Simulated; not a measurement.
Bi, bcc: geometry optimisation

Method: DFT, PBEsol, plane waves (420 eV) with PAW, scalar-relativistic. (PAW data from PBE, frozen cores regenerated.)

k-point mesh 11×11×11, Fermi-Dirac smearing 0.1 eV, no spin polarisation. Cell and atoms relax.

Starting structure:

```yaml
crystal:
  lattice:
    - [-1.9968533131, 1.9968533131, 1.9968533131]
    - [1.9968533131, -1.9968533131, 1.9968533131]
    - [1.9968533131, 1.9968533131, -1.9968533131]
  atoms:
    - { symbol: Bi, position: [0.0, 0.0, 0.0] }
hamiltonian:
  xc: pbesol
  pseudopotentials:
    kind: paw
    paw:
      Bi: "pseudopotentials/Bi.paw"
basis:
  ecutwfc: 420
  fft_grid_basis: typed
kpoints:
  mp_grid: { grid: [11, 11, 11], shift: [0, 0, 0] }
magnetization:
  spin_polarized: false
scf:
  occupations: { method: fermi_dirac, width: 0.1 }
relax:
  max_steps: 60
  f_tol: 0.01
  cell: {}
output:
  write_density: true
  write_potential: true
  elf: true
  volumetric_format: npy
```

**Question.** What cell does the relaxation end in?

**Answer.** Im-3m with a = 3.919 Å; 30.09 Å³ per atom against 31.85 at the start (-5.5 %).

**Question.** How much energy does the relaxation gain?

**Answer.** 17.2 meV per atom.

Path of the relaxation (the plane waves are chosen anew near the end, which can shift the energy a little):

| step | E − E(final) (meV/atom) | V (Å³/atom) | P (GPa) | max force (eV/Å) |
| --- | --- | --- | --- | --- |
| 0 | 17.17 | 31.849 | -2.98 | 0.000 |
| 1 | 0.39 | 29.739 | 0.73 | 0.000 |
| 2 | -0.33 | 30.131 | -0.07 | 0.000 |
| 3 | -0.34 | 30.095 | 0.00 | 0.000 |
| 4 | 0.00 | 30.095 | 0.00 | 0.000 |

The PBEsol relaxation behind this took 2.4 s of wall time on 2 threads of Arm Neoverse V2. The command was `dft run input.yaml --threads 2 --pin off --max-ram 5120MiB --backend cpu --events-out ev --progress --plain --runs-dir out`. The host was shared, so the time is rough. The program was a development build.
